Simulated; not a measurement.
An input:

```yaml
crystal:
  lattice:
    - [-3.3155933869, 2.9054381132, 1.3780741598]
    - [2.9054381132, -3.3155933869, 1.3780741598]
    - [2.409845359, 2.409845359, -2.1292742949]
  atoms:
    - { symbol: Al, position: [0.9895493806, 0.0104506194, 0.0] }
    - { symbol: Al, position: [0.7604506194, 0.2395493806, 0.5] }
hamiltonian:
  xc: revpbe
  pseudopotentials:
    kind: paw
    paw:
      Al: "pseudopotentials/Al.paw"
basis:
  ecutwfc: 420
  fft_grid_basis: typed
kpoints:
  mp_grid: { grid: [26, 26, 18], shift: [0, 0, 0] }
magnetization:
  spin_polarized: false
scf:
  occupations: { method: fermi_dirac, width: 0.1 }
output:
  write_density: true
  write_potential: true
  elf: true
  volumetric_format: npy
```

Output

```
Engine: dft, aarch64-unknown-linux-gnu
Pseudopotentials: kind: paw
Pseudopotential: Al, paw, valence charge 3, recommended cutoff 420 eV (normal) 
Functional definition: revPBE
  parameter kappa = 1.245
  parameter beta = 0.06672455060314922
  exchange = pbe_x(kappa = kappa, mu = beta*pi^2/3)
  correlation = pbe_c(beta = beta)
Crystal: 2 atoms, lattice volume = 35.886 Å³
Basis set: ecut = 420 eV, 699 PW (Γ)
Bands: 7, of which v1, the nominal top of the filled ones, is band 3 counted from 1 (2 counted from 0)
Symmetry: 4 space group operations
Space group: C2/c (ITA 15), of the structure as read, at distance tolerance 3.3e-5 Å
k-points: 3174 of 12168
Non-local potential: Al, projectors of the file, l = 0: 2, l = 1: 2, l = 2: 1
PAW form: soft (Blöchl's): semilocal exchange-correlation on the pseudo side does not see the compensation charge
PAW frozen core: Al, regenerated for the run's functional, and the local potential with it (the file was generated under x = pbe(κ = 0.804, μ = 0.2195149727645171), c = pbe(β = 0.06672455060314922))
PAW one-centre angular grid: Al, 110 points (default); XC on 64 Gauss nodes
Initial density: superposition of atomic densities (neutral atoms: chi_scale 0, normalization atom), corrected by the library's trained network
Initial wavefunctions: pseudopotential atomic-orbital guess
Functional: x = revpbe(κ = 1.245, μ = 0.2195149727645171), c = pbe(β = 0.06672455060314922)
SCF iter   1: F=—  HF=-1079.090926 eV  |F-HF|=—  |Δ(HF+E_count)|=         —  Δρ=1.57e-3  dr2=9.62e-4  ethr=1.77e-3  ⟨swp⟩=5.1  Hψ=177639  notcnv=0
SCF iter   2: F=—  HF=-1079.090864 eV  |F-HF|=—  |Δ(HF+E_count)|=   6.21e-5  Δρ=9.92e-4  dr2=4.03e-4  ethr=1.60e-5  ⟨swp⟩=1.3  Hψ=49005  notcnv=0
SCF iter   3: F=—  HF=-1079.090781 eV  |F-HF|=—  |Δ(HF+E_count)|=   8.29e-5  Δρ=4.23e-5  dr2=5.41e-7  ethr=6.72e-6  ⟨swp⟩=1.9  Hψ=28178  notcnv=0
SCF iter   4: F=—  HF=-1079.090781 eV  |F-HF|=—  |Δ(HF+E_count)|=   6.79e-7  Δρ=1.47e-5  dr2=2.19e-7  ethr=9.02e-9  ⟨swp⟩=2.1  Hψ=32059  notcnv=0
iter 5 did not close the SCF: its close was put off for the readings that it lacked (scf_convergence_deferred on its scf_iter line)
SCF iter   5: F=-1079.090780 eV  HF=-1079.090780 eV  |F-HF|=7.95e-9  |Δ(HF+E_count)|=   6.47e-8  Δρ=4.43e-6  dr2=1.38e-8  ethr=3.64e-9  ⟨swp⟩=2.1  Hψ=28384  notcnv=0
SCF iter   6: F=-1079.090780 eV  HF=-1079.090780 eV  |F-HF|=4.59e-11  |Δ(HF+E_count)|=   3.38e-9  Δρ=9.53e-7  dr2=2.88e-10  ethr=2.29e-10  ⟨swp⟩=1.1  Hψ=61034  notcnv=0
SCF 1 converged in 6 iterations: F = -1079.090780 eV  dr2 = 2.88e-10
SCF converged after 6 iterations
Free energy (F): -1079.090780 eV
Harris-Foulkes:  -1079.090780 eV  (|F-HF|=4.59e-11)
Internal energy: -1079.063390 eV  (E = F + TS)
E sigma→0 (E₀):  -1079.077085 eV
Entropy (-TS):   -0.027391 eV (-13.695 meV/atom)
Fermi energy:    7.100794 eV
--- Per-component energies (eV) ---
  E_band       = 17.238502
  E_kinetic    = 43.921628
  E_local      = 14.972885  (includes V_loc(G=0)·N_el)
  E_nonlocal   = 20.352759
  E_hartree    = 0.776312
  E_xc         = -78.792167
  E_vxc        = -56.642396  (∫ρ·V_xc dr)
  E_paw        = -938.608956  (= ΣΔE_a)
  E_vpaw       = -6.918993  (= ΣTr[D̂ρ^β])
  E_aug_tail   = -0.000003  (compensation charges beyond the density's cutoff)
  E_ewald      = -141.657125
  E_core_change = -0.028722  (= ΣΔE_core)
  E_smearing   = -0.027391  (= −TS)
  E_closure    = 0.000000  (closes the sum)
  Σ components = -1079.090780   (vs F -1079.090780, Δ=0.00e0)
--- Band table (eV; the first three rows and the last of 3174) ---
  k-point 0: bands = ["-3.4849", "3.6794", "4.4542", "12.7769", "13.1164", "14.9620", "16.1464"]
  k-point 1: bands = ["-3.4305", "3.7299", "4.5076", "11.3469", "14.4679", "15.0099", "16.1698"]
  k-point 2: bands = ["-3.2675", "3.8808", "4.6675", "9.7755", "15.1434", "15.7077", "15.7161"]
  k-point 3173: bands = ["2.2685", "2.2685", "3.2188", "3.2188", "16.2476", "16.2476", "16.7721"]
```

Cost: the run behind this (2 atoms in its input) needed 30 s of wall time on 2 threads of Arm Neoverse V1. The host was shared, so the time is rough. The program was a development build.
